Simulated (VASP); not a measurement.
Write the native input for VASP 6.6.1 that does the following.

```yaml
Task: relaxation of cell and atoms
Functional: PBEsol
Potentials_or_basis: VASP PAW PBE potentials, release 64 (Ag, I)
Cutoff: 600 eV
k_mesh: 7 × 7 × 7
Occupations: fermi-dirac, width 0.0627 eV
Spin: no spin polarisation
Target_pressure: 20 GPa
Dipole_correction: no
Further_INCAR_settings: ALGO = Normal; EDIFF = 1e-07; IBRION = 2; EDIFFG = -0.01; NSW = 80; ISIF = 3
Target_pressure: 20 GPa
```

The structure of AgI lies in POSCAR:

```
AgI
1.0
    0.0000000000      3.1163570000      3.1163570000
    3.1163570000      0.0000000000      3.1163570000
    3.1163570000      3.1163570000      0.0000000000
Ag I
1 1
Direct
    0.5000000000      0.5000000000      0.5000000000
    0.0000000000      0.0000000000      0.0000000000
```

The cell was built by a generator and needn't be a form met in nature.

One way to write it, as run:

INCAR

```
SYSTEM = AgI
PREC = Accurate
ENCUT = 600
EDIFF = 1E-7
ISMEAR = -1
SIGMA = 0.0627
LREAL = .FALSE.
LASPH = .TRUE.
NELM = 80
ALGO = Normal
ISIF = 3
LWAVE = .FALSE.
LCHARG = .FALSE.
GGA = PS
IBRION = 2
NSW = 80
EDIFFG = -0.01
PSTRESS = 200.0
```

KPOINTS

```
regular mesh
0
G
  7 7 7
  0 0 0
```

Potentials or basis: VASP PAW PBE potentials, release 64 (Ag, I).

Run with:

```console
$ cat potpaw_PBE.64/Ag/POTCAR potpaw_PBE.64/I/POTCAR > POTCAR
$ mpirun -np 1 vasp_std > vasp.out
```

It gave:

* Relaxed volume: 21.25 Å³/atom
* Relaxed cell: a = 3.917 Å, b = 3.917 Å, c = 3.917 Å, α = 60.00°, β = 60.00°, γ = 60.00°
* Space group after relaxing (to 0.05 Å): Fm-3m (No. 225)
* Energy change on relaxing (the enthalpy is what falls): +222.8 meV/atom
* Ionic steps: 5
* Pressure after relaxing: 20.1 GPa
* Band gap on the k mesh: none (metal or under the smearing width)

Caveat: the cell is relaxed towards a set pressure, so the enthalpy falls and the energy may rise; the volume moved by over 15 % at a fixed basis, so the end points are rough; the PAW data sets were made with another functional, which shifts forces and pressure a little.

It took 77 s on 1 thread of Intel(R) Xeon(R) Platinum 8488C (Sapphire Rapids), with other jobs on the host, peak memory 0.22 GiB.
